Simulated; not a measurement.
## Two states of Mn$_{2}$Cr$_{2}$F$_{9}$

```
Mn Cr F
1.0
     4.15897    3.05858    0.06703
     4.21795   -3.13908   -0.00340
     3.04630   -0.10436   -6.50301
Mn Cr F
2 2 9
Direct
  0.54653 0.45498 0.74478
  0.47030 0.54634 0.24008
  0.00612 0.02740 0.98189
  0.99833 0.99041 0.52446
  0.08679 0.93571 0.24618
  0.70236 0.33394 0.03567
  0.67922 0.28384 0.45044
  0.26205 0.70285 0.95281
  0.30289 0.70976 0.54565
  0.75292 0.80564 0.12965
  0.17907 0.28300 0.36937
  0.26324 0.18332 0.88625
  0.79554 0.71451 0.60924
```

Level: LDA, with U_eff = 5.83 eV on Cr d, U_eff = 1.08 eV on Mn d (all-electron-ortho-atomic projectors); 420 eV; 4×4×3 (shifted by 0.5, 0.5, 0.5 steps) mesh; cold occupations (width 0.0217 eV); the program, fixed geometry.

State A: Mn1 down, Mn2 down, Cr3 up, Cr4 up (collinear spin). State B: Mn1 down, Mn2 up, Cr3 up, Cr4 up (collinear spin).

**Question.** Which state is lower, and how do they differ?

**Answer.** State B is lower by 4.6 meV an atom at zero smearing.

```json
{"state": "A", "free energy (meV/atom)": "4.6", "largest moment in a small sphere (μB)": "4.07", "net moment (μB/cell)": "3.00", "gap on mesh (eV)": "0.44", "pressure (GPa)": "4.5", "largest force (eV/Å)": "9.79"}
{"state": "B", "free energy (meV/atom)": "0.0", "largest moment in a small sphere (μB)": "4.05", "net moment (μB/cell)": "7.00", "gap on mesh (eV)": "0.60", "pressure (GPa)": "4.5", "largest force (eV/Å)": "9.97"}
```

Origin: a cell with a point defect, so it need not be a known compound. Caveats: an odd or shifted mesh can miss the band edges, so this level's true gap may be smaller; atoms or cell far from equilibrium.

Of two timed runs behind this (inputs of 13 atoms), the shorter took 23 s of wall time and the longer 24 s, on 2 threads of Intel Xeon 6975P-C (Granite Rapids). Launch command: `dft run input.yaml --threads 2 --pin off --max-ram 5120MiB --backend cpu --events-out ev --progress --plain --runs-dir out`. The hosts were shared, so the times are rough. The program was a development build.
